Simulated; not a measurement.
A crystal relaxed with r2SCAN has space group P4/mmm (No. 123) and a = 3.654 Å, c = 5.249 Å.

| atom | site | x | y | z |
| --- | --- | --- | --- | --- |
| Mg | 1a | 0.0000 | 0.0000 | 0.0000 |
| Xx | 4i | 0.0000 | 0.5000 | 0.7674 |
| Ca | 1d | 0.5000 | 0.5000 | 0.5000 |

The r2SCAN gap is indirect, 7.15 eV (M to Γ), below the direct gap of 7.24 eV at Γ. HSE06 gives an indirect gap of 8.57 eV, from M to Γ; the least direct gap is 8.64 eV at Γ. Meshes: r2SCAN 8×8×6, HSE06 4×4×4. r2SCAN's ε∞ is 2.1 along x and y, 2.2 along z.

Task: Which element is Xx?
A. F
B. I
C. Cl
D. Br

Result: A. Xx is F: CaMgF4 on the sites of the fluorite structure (relaxed group P4/mmm). Mg has 8 F at 2.20 Å; F has 2 Mg at 2.20 Å and 2 Ca at 2.30 Å; Ca has 8 F at 2.30 Å.

The calculation is spin-unpolarised, and the structure need not be a phase that has been made.

The meshes of the hybrids are coarse, so their gaps aren't converged to the digits shown.

For a response run the program warns that the ground state's bands aren't all converged, so ε∞ carries an extra error.

Time and hardware: 7 timed runs behind this (inputs of 6 atoms) needed 4.5 to 15 s of wall time each (median 13 s), on 2 threads of AMD EPYC 7R13 (Zen 3), plus one NVIDIA H100 GPU for 3 of the runs. The hosts were shared, and the program was a development build.
